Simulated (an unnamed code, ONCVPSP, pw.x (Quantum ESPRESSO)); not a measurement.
**What a changed setting does to a pw.x run (bcc Mg)**

Potential: optimised norm-conserving Vanderbilt (ONCV), ONCVPSP 4.0.1, PBE; core [Ne], reference 3s1 3p1; waves: 3s: rc 2.20 bohr, ncon 4, nbas 8, qcut 3.3 1/bohr, 2 projectors, debl 1 Ha; 3p: rc 2.20 bohr, ncon 4, nbas 8, qcut 3.8 1/bohr, 2 projectors, debl 1.3 Ha; d scattering state at 0.03 Ha: rc 1.85 bohr, ncon 5, nbas 9, qcut 5.1 1/bohr, 2 projectors, debl 3.5 Ha; local part: polynomial inside 1.30 bohr (lpopt 5, dvloc0 0 Ha); core correction: Teter function fitted to the true core (icmod 2), fcfact 0.4.

The reference run (k-mesh 13³, cutoffs 50/200 Ry, Fermi–Dirac 0.01 Ry, mixing_beta 0.4, conv_thr 1e-9, no spin) gives -0.22 GPa at 22.870 Å³/atom, where all-electron LAPW gives 0.19 GPa. This run, with its own iteration cap, changes conv_thr to 1e-18, a wrong or extreme entry chosen on purpose.

```
&control
  calculation='scf', prefix='x', pseudo_dir='./', outdir='./tmp', tstress=.true., disk_io='none'
/
&system
  ibrav=0, nat=1, ntyp=1, ecutwfc=50, ecutrho=200, nbnd=8,
  occupations='smearing', smearing='fd', degauss=0.01
/
&electrons
  conv_thr=1e-18, mixing_beta=0.4, electron_maxstep=70
/
ATOMIC_SPECIES
Mg 1.0 Mg.UPF
CELL_PARAMETERS angstrom
  -1.78814222 1.78814222 1.78814222
  1.78814222 -1.78814222 1.78814222
  1.78814222 1.78814222 -1.78814222
ATOMIC_POSITIONS crystal
Mg 0.0000 0.0000 0.0000
K_POINTS automatic
13 13 13 0 0 0
```

```bash
pw.x < Mg.scf.in > Mg.scf.out
```

Problem. How does the run end?

Solution. It converges in 17 iterations; the free energy moves by +0.0 meV/atom and the pressure by +0.00 GPa. The result is that of the reference run.

```
Message from routine setup:
     using ibrav=0 with symmetry is DISCOURAGED, use correct ibrav instead
     lattice parameter (alat)  =       5.8528  a.u.
     unit-cell volume          =     154.3344 (a.u.)^3
     number of electrons       =         2.00
     number of Kohn-Sham states=            8
     kinetic-energy cutoff     =      50.0000  Ry
     charge density cutoff     =     200.0000  Ry
     scf convergence threshold =      1.0E-18
     Exchange-correlation= PBE
     number of k points=    84  Fermi-Dirac smearing, width (Ry)=  0.0100
     iteration #  1     ecut=    50.00 Ry     beta= 0.40
     total energy              =      -2.45755325 Ry
     estimated scf accuracy    <       0.00167772 Ry
     iteration #  2     ecut=    50.00 Ry     beta= 0.40
     total energy              =      -2.45733735 Ry
     estimated scf accuracy    <       0.00057278 Ry
     iteration #  3     ecut=    50.00 Ry     beta= 0.40
     total energy              =      -2.45734565 Ry
     estimated scf accuracy    <       0.00000012 Ry
     iteration #  4     ecut=    50.00 Ry     beta= 0.40
     total energy              =      -2.45734594 Ry
     estimated scf accuracy    <          2.0E-09 Ry
     iteration #  5     ecut=    50.00 Ry     beta= 0.40
     total energy              =      -2.45734594 Ry
     estimated scf accuracy    <          2.1E-10 Ry
     iteration #  6     ecut=    50.00 Ry     beta= 0.40
     total energy              =      -2.45734594 Ry
     estimated scf accuracy    <          3.1E-10 Ry
     [... 5 iterations left out ...]
     iteration # 12     ecut=    50.00 Ry     beta= 0.40
     total energy              =      -2.45734594 Ry
     estimated scf accuracy    <          3.7E-17 Ry
     iteration # 13     ecut=    50.00 Ry     beta= 0.40
     total energy              =      -2.45734594 Ry
     estimated scf accuracy    <          5.2E-16 Ry
     iteration # 14     ecut=    50.00 Ry     beta= 0.40
     total energy              =      -2.45734594 Ry
     estimated scf accuracy    <          1.1E-16 Ry
     iteration # 15     ecut=    50.00 Ry     beta= 0.40
     total energy              =      -2.45734594 Ry
     estimated scf accuracy    <          1.1E-18 Ry
     iteration # 16     ecut=    50.00 Ry     beta= 0.40
     total energy              =      -2.45734594 Ry
     estimated scf accuracy    <          1.2E-18 Ry
     iteration # 17     ecut=    50.00 Ry     beta= 0.40
     the Fermi energy is     3.6481 ev
!    total energy              =      -2.45734594 Ry
     estimated scf accuracy    <          4.1E-21 Ry
     smearing contrib. (-TS)   =      -0.00215137 Ry
     The total energy is F=E-TS. E is the sum of the following terms:
     one-electron contribution =       1.28612201 Ry
     hartree contribution      =       0.00365164 Ry
     xc contribution           =      -1.59100150 Ry
     ewald contribution        =      -2.15396673 Ry
     convergence has been achieved in  17 iterations
          total   stress  (Ry/bohr**3)                   (kbar)     P=       -2.21
     Message from routine punch:
     Nothing written, as per user request (disk_io='none')
```

The run took about 28 s on one core of a shared host (Intel(R) Xeon(R) Processor @ 2.60GHz, 24 threads, 31 GiB, load 14).

Quantum ESPRESSO was version 7.5.
